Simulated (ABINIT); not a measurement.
# AlCl (P6_3mc) in ABINIT: single point with LDA

Aim: the single point of AlCl with LDA.

All numbers are computed with ABINIT 10.8.3 (patched build); they aren't measurements. Logs are shortened: lines on timing, memory, paths and dates and some standing lists are left out, and cuts for length are marked. The log counts tension as positive stress, the text compression.

## Step 1: The crystal as given

The structure is hexagonal, space group P6_3mc (No. 186). Conventional cell: a = 3.980 Å, b = 3.980 Å, c = 6.529 Å, α = 90.00°, β = 90.00°, γ = 120.00°. Al (site symmetry 3m) has 4 Cl at 2.42 to 2.51 Å as nearest neighbours. Cl (site symmetry 3m) has 4 Al at 2.42 to 2.51 Å as nearest neighbours.

The cell was built by a generator and needn't be a form met in nature.

## Step 2: Single point, LDA

The input, run.abi:

```
pp_dirpath "./"
pseudos "Al.upf, Cl.upf"

acell 3.97988499 3.9798849828 6.52857966 Angstrom
rprim
     1.0000000000     0.0000000000     0.0000000000
    -0.4999999997     0.8660254040     0.0000000000
     0.0000000000     0.0000000000     1.0000000000
ntypat 2
znucl 13 17
natom 4
typat 1 1 2 2
xred
     0.3333333300     0.6666666700     0.0000000000
     0.6666666700     0.3333333300     0.5000000000
     0.3333333300     0.6666666700     0.3849999900
     0.6666666700     0.3333333300     0.8849999900

ecut 28.0

kptopt 1
ngkpt 6 6 3
nshiftk 1
shiftk 0.0 0.0 0.0

ixc 7

nband 14
occopt 3
tsmear 0.05 eV

nstep 100
tolvrs 1.0e-10

iomode 3
prtwf 0
prtden 0
prteig 0
prtebands 0
enunit 1
```

Potentials or basis: PseudoDojo NC SR LDA v0.4.1 standard.

Launch:

```
> abinit run.abi > log 2>&1
```

run.abo:

```text
.Version 10.8.3 of ABINIT
 Symmetries : space group P6_3 m c (#186); Bravais hP (primitive hexag.)
================================================================================
 Values of the parameters that define the memory need of the present run
     intxc =       0    ionmov =       0      iscf =       7    lmnmax =       6
     lnmax =       6     mgfft =      60  mpssoang =       3    mqgrid =    3001
     natom =       4  nloc_mem =       1    nspden =       1   nspinor =       1
    nsppol =       1      nsym =      12    n1xccc =    2501    ntypat =       2
    occopt =       3   xclevel =       1
       mpw =        4311          nfft =       77760          nkpt =          14
================================================================================
================================================================================

--------------------------------------------------------------------------------
------------- Echo of variables that govern the present computation ------------
--------------------------------------------------------------------------------
 -outvars: echo values of preprocessed input variables --------
            acell      7.5208926437E+00  7.5208926301E+00  1.2337227549E+01 Bohr
              amu      2.69815390E+01  3.54527000E+01
             ecut      2.80000000E+01 Hartree
           enunit           1
              ixc           7
         kptrlatt        6    0    0      0    6    0      0    0    3
          kptrlen      3.70116826E+01
            natom           4
            nband          14
            ngfft          36      36      60
             nkpt          14
            nstep         100
             nsym          12
           ntypat           2
           occopt           3
           prtden           0
        prtebands           0
           prteig           0
            prtwf           0
            rprim      1.0000000000E+00  0.0000000000E+00  0.0000000000E+00
                      -4.9999999970E-01  8.6602540400E-01  0.0000000000E+00
                       0.0000000000E+00  0.0000000000E+00  1.0000000000E+00
          spgroup         186
           tolvrs      1.00000000E-10
           tsmear      1.83746611E-03 Hartree
            typat      1  1  2  2
           xangst      3.1959770538E-09  2.2977876667E+00  0.0000000000E+00
                       1.9899424966E+00  1.1488938334E+00  3.2642898300E+00
                       3.1959770538E-09  2.2977876667E+00  2.5135031038E+00
                       1.9899424966E+00  1.1488938334E+00  5.7777929338E+00
            xcart      6.0395213364E-09  4.3421893856E+00  0.0000000000E+00
                       3.7604463249E+00  2.1710946928E+00  6.1686137743E+00
                       6.0395213364E-09  4.3421893856E+00  4.7498324828E+00
                       3.7604463249E+00  2.1710946928E+00  1.0918446257E+01
             xred      3.3333333333E-01  6.6666666667E-01  0.0000000000E+00
                       6.6666666667E-01  3.3333333333E-01  5.0000000000E-01
                       3.3333333333E-01  6.6666666667E-01  3.8499999000E-01
                       6.6666666667E-01  3.3333333333E-01  8.8499999000E-01
            znucl       13.00000   17.00000

================================================================================

 chkinp: Checking input parameters for consistency.

================================================================================
== DATASET  1 ==================================================================

--- !DatasetInfo
iteration_state: {dtset: 1, }
dimensions: {natom: 4, nkpt: 14, mband: 14, nsppol: 1, nspinor: 1, nspden: 1, mpw: 4311, }
cutoff_energies: {ecut:  28.0, pawecutdg:  -1.0, }
electrons: {nelect:   2.00000000E+01, charge:   0.00000000E+00, occopt:   3.00000000E+00, tsmear:   1.83746611E-03, }
meta: {optdriver: 0, ionmov: 0, optcell: 0, iscf: 7, paral_kgb: 0, }
...

 Exchange-correlation functional for the present dataset will be:
  LDA: Perdew-Wang 92 LSD fit to Ceperley-Alder data - ixc=7
  J.P.Perdew and Y.Wang, PRB 45, 13244 (1992)

 Real(R)+Recip(G) space primitive vectors, cartesian coordinates (Bohr,Bohr^-1):
 R(1)=  7.5208926  0.0000000  0.0000000  G(1)=  0.1329629  0.0767662  0.0000000
 R(2)= -3.7604463  6.5132841  0.0000000  G(2)=  0.0000000  0.1535324  0.0000000
 R(3)=  0.0000000  0.0000000 12.3372275  G(3)=  0.0000000  0.0000000  0.0810555
 Unit cell volume ucvol=  6.0434785E+02 bohr^3
 Angles (23,13,12)=  9.00000000E+01  9.00000000E+01  1.20000000E+02 degrees

 getcut: wavevector=  0.0000  0.0000  0.0000  ngfft=  36  36  60
         ecut(hartree)=     28.000   => boxcut(ratio)=   2.00950

--- Pseudopotential description ------------------------------------------------
- pspini: atom type   1  psp file is ./Al.upf
12 -1012 2 -1 1854                            pspcod,pspxc,lmax,lloc,mmax
     nproj     2     2     2

- pspini: atom type   2  psp file is ./Cl.upf
12 -1012 2 -1 1016                            pspcod,pspxc,lmax,lloc,mmax
     nproj     2     2     2

   3.78378659E+02                                ecore*ucvol(ha*bohr**3)
--------------------------------------------------------------------------------

================================================================================

--- !BeginCycle
iteration_state: {dtset: 1, }
solver: {iscf: 7, nstep: 100, nline: 4, wfoptalg: 0, }
tolerances: {tolvrs: 1.00E-10, }
...

     iter   Etot(hartree)      deltaE(h)  residm     vres2
 ETOT  1  -37.444589488975    -3.744E+01 2.873E-02 2.007E+01
 ETOT  2  -37.471672744566    -2.708E-02 6.888E-03 4.058E+00
 ETOT  3  -37.472943726558    -1.271E-03 2.776E-03 9.988E-02
 ETOT  4  -37.472960089143    -1.636E-05 1.715E-03 2.311E-03
 ETOT  5  -37.472960358379    -2.692E-07 5.415E-04 6.244E-05
 ETOT  6  -37.472960367276    -8.897E-09 1.784E-04 4.930E-06
 ETOT  7  -37.472960368298    -1.023E-09 2.762E-04 2.854E-07
 ETOT  8  -37.472960368345    -4.673E-11 7.474E-05 4.846E-09
 ETOT  9  -37.472960368346    -1.208E-12 1.223E-04 1.690E-10
 ETOT 10  -37.472960368346     1.847E-13 4.541E-05 6.490E-12

 At SCF step   10       vres2   =  6.49E-12 < tolvrs=  1.00E-10 =>converged.

 Cartesian components of stress tensor (hartree/bohr^3)
  sigma(1 1)= -5.52133425E-04  sigma(3 2)=  0.00000000E+00
  sigma(2 2)= -5.52133424E-04  sigma(3 1)=  0.00000000E+00
  sigma(3 3)= -4.04522059E-04  sigma(2 1)= -6.72983189E-13

--- !ResultsGS
iteration_state: {dtset: 1, }
comment   : Summary of ground state results
lattice_vectors:
- [  7.5208926,   0.0000000,   0.0000000, ]
- [ -3.7604463,   6.5132841,   0.0000000, ]
- [  0.0000000,   0.0000000,  12.3372275, ]
lattice_lengths: [   7.52089,    7.52089,   12.33723, ]
lattice_angles: [ 90.000,  90.000, 120.000, ] # degrees, (23, 13, 12)
lattice_volume:   6.0434785E+02
convergence: {deltae:  1.847E-13, res2:  6.490E-12, residm:  4.541E-05, diffor: null, }
etotal    :  -3.74729604E+01
entropy   :   0.00000000E+00
fermie    :   2.09346280E-01
cartesian_stress_tensor: # hartree/bohr^3
- [ -5.52133425E-04,  -6.72983189E-13,   0.00000000E+00, ]
- [ -6.72983189E-13,  -5.52133424E-04,   0.00000000E+00, ]
- [  0.00000000E+00,   0.00000000E+00,  -4.04522059E-04, ]
pressure_GPa:   1.4797E+01
xred      :
- [  3.3333E-01,   6.6667E-01,   0.0000E+00, Al]
- [  6.6667E-01,   3.3333E-01,   5.0000E-01, Al]
- [  3.3333E-01,   6.6667E-01,   3.8500E-01, Cl]
- [  6.6667E-01,   3.3333E-01,   8.8500E-01, Cl]
cartesian_forces: # hartree/bohr
- [  5.72835242E-27,  -4.63017215E-27,   4.07915305E-03, ]
- [  1.14567048E-27,  -7.27598480E-27,   4.07915305E-03, ]
- [ -8.01969339E-27,   3.30726583E-27,  -4.07915305E-03, ]
- [  1.14567048E-27,   8.59889112E-27,  -4.07915305E-03, ]
force_length_stats: {min:   4.07915305E-03, max:   4.07915305E-03, mean:   4.07915305E-03, }
...

 Integrated electronic density in atomic spheres:
 ------------------------------------------------
 Atom  Sphere_radius  Integrated_density
    1        2.00000          0.93207161
    2        2.00000          0.93207161
    3        2.00000          5.07845213
    4        2.00000          5.07845213
================================================================================

 ----iterations are completed or convergence reached----

 Mean square residual over all n,k,spin=   68.517E-08; max=  45.407E-06
 reduced coordinates (array xred) for    4 atoms
       0.333333333333      0.666666666667      0.000000000000
       0.666666666667      0.333333333333      0.500000000000
       0.333333333333      0.666666666667      0.384999990000
       0.666666666667      0.333333333333      0.884999990000
 rms dE/dt=  2.9055E-02; max dE/dt=  5.0325E-02; dE/dt below (all hartree)
    1       0.000000000000      0.000000000000     -0.050325431539
    2       0.000000000000      0.000000000000     -0.050325431539
    3       0.000000000000     -0.000000000000      0.050325447338
    4       0.000000000000     -0.000000000000      0.050325447338

 cartesian coordinates (angstrom) at end:
    1      0.00000000319598     2.29778766673527     0.00000000000000
    2      1.98994249659799     1.14889383336763     3.26428983000000
    3      0.00000000319598     2.29778766673527     2.51350310381420
    4      1.98994249659799     1.14889383336763     5.77779293381421

 cartesian forces (hartree/bohr) at end:
    1      0.00000000000000    -0.00000000000000     0.00407915305451
    2      0.00000000000000    -0.00000000000000     0.00407915305451
    3     -0.00000000000000     0.00000000000000    -0.00407915305451
    4      0.00000000000000     0.00000000000000    -0.00407915305451
 frms,max,avg= 2.3551001E-03 4.0791531E-03   0.000E+00  0.000E+00 -6.403E-10 h/b

 cartesian forces (eV/Angstrom) at end:
    1      0.00000000000000    -0.00000000000000     0.20975848375758
    2      0.00000000000000    -0.00000000000000     0.20975848375758
    3     -0.00000000000000     0.00000000000000    -0.20975848375758
    4      0.00000000000000     0.00000000000000    -0.20975848375758
 frms,max,avg= 1.2110412E-01 2.0975848E-01   0.000E+00  0.000E+00 -3.293E-08 e/A
 length scales=  7.520892643711  7.520892630105 12.337227548572 bohr
              =  3.979884990000  3.979884982800  6.528579660000 angstroms
 Fermi (or HOMO) energy (eV) =   5.69660   Average Vxc (eV)=  -9.07232
 Eigenvalues (   eV  ) for nkpt=  14  k points:
 kpt#   1, nband= 14, wtk=  0.00926, kpt=  0.0000  0.0000  0.0000 (reduced coord)
 -13.37802  -12.97084   -3.46218   -1.26470   -1.26470   -0.94475   -0.94475   -0.75673
   1.79890    3.56059    7.49818    7.49818    7.75130    8.15183
 prteigrs : prtvol=0 or 1, do not print more k-points.

--- !EnergyTerms
iteration_state     : {dtset: 1, }
comment             : Components of total free energy in Hartree
kinetic             :  1.29809576201698E+01
hartree             :  6.76298437005539E+00
xc                  : -1.11279610194484E+01
Ewald energy        : -2.80852725787760E+01
psp_core            :  6.26094154991458E-01
local_psp           : -2.42034529300539E+01
non_local_psp       :  5.57387239117902E+00
internal            : -3.74727779918825E+01
'-kT*entropy'       : -1.82376463366286E-04
total_energy        : -3.74729603683459E+01
total_energy_eV     : -1.01969119836340E+03
band_energy         : -2.15466682144292E+00
...

 Cartesian components of stress tensor (hartree/bohr^3)
  sigma(1 1)= -5.52133425E-04  sigma(3 2)=  0.00000000E+00
  sigma(2 2)= -5.52133424E-04  sigma(3 1)=  0.00000000E+00
  sigma(3 3)= -4.04522059E-04  sigma(2 1)= -6.72983189E-13

-Cartesian components of stress tensor (GPa)         [Pressure=  1.4797E+01 GPa]
- sigma(1 1)= -1.62443262E+01  sigma(3 2)=  0.00000000E+00
- sigma(2 2)= -1.62443262E+01  sigma(3 1)=  0.00000000E+00
- sigma(3 3)= -1.19014499E+01  sigma(2 1)= -1.97998490E-08

== END DATASET(S) ==============================================================
================================================================================

 -outvars: echo values of variables after computation  --------
            acell      7.5208926437E+00  7.5208926301E+00  1.2337227549E+01 Bohr
           etotal     -3.7472960368E+01
            fcart      5.7283524192E-27 -4.6301721510E-27  4.0791530545E-03
                       1.1456704838E-27 -7.2759847977E-27  4.0791530545E-03
                      -8.0196933869E-27  3.3072658276E-27 -4.0791530545E-03
                       1.1456704838E-27  8.5988911211E-27 -4.0791530545E-03
            rprim      1.0000000000E+00  0.0000000000E+00  0.0000000000E+00
                      -4.9999999970E-01  8.6602540400E-01  0.0000000000E+00
                       0.0000000000E+00  0.0000000000E+00  1.0000000000E+00
           strten     -5.5213342548E-04 -5.5213342397E-04 -4.0452205902E-04
                       0.0000000000E+00  0.0000000000E+00 -6.7298318928E-13
           xangst      3.1959770538E-09  2.2977876667E+00  0.0000000000E+00
                       1.9899424966E+00  1.1488938334E+00  3.2642898300E+00
                       3.1959770538E-09  2.2977876667E+00  2.5135031038E+00
                       1.9899424966E+00  1.1488938334E+00  5.7777929338E+00
             xred      3.3333333333E-01  6.6666666667E-01  0.0000000000E+00
                       6.6666666667E-01  3.3333333333E-01  5.0000000000E-01
                       3.3333333333E-01  6.6666666667E-01  3.8499999000E-01
                       6.6666666667E-01  3.3333333333E-01  8.8499999000E-01
 Calculation completed.
```

Run time: 17 s. Hardware: 1 thread of Intel Xeon 6975P-C (Granite Rapids), shared host; peak memory 0.08 GiB.

Results:

- Free energy: -1019.6912 eV
- Pressure: 14.8 GPa
- Largest force: 0.210 eV/Å
- Band gap on the k mesh: 0.12 eV, direct
- Valence electrons inside the program's atomic spheres: Al 0.93; Cl 5.08

Forces on the atoms (eV/Å):
```
Al   0.000  0.000  0.210
Al   0.000  0.000  0.210
Cl   0.000  0.000 -0.210
Cl   0.000  0.000 -0.210
```

Caveat: an odd mesh through Γ misses points on the zone boundary, where band edges often lie.
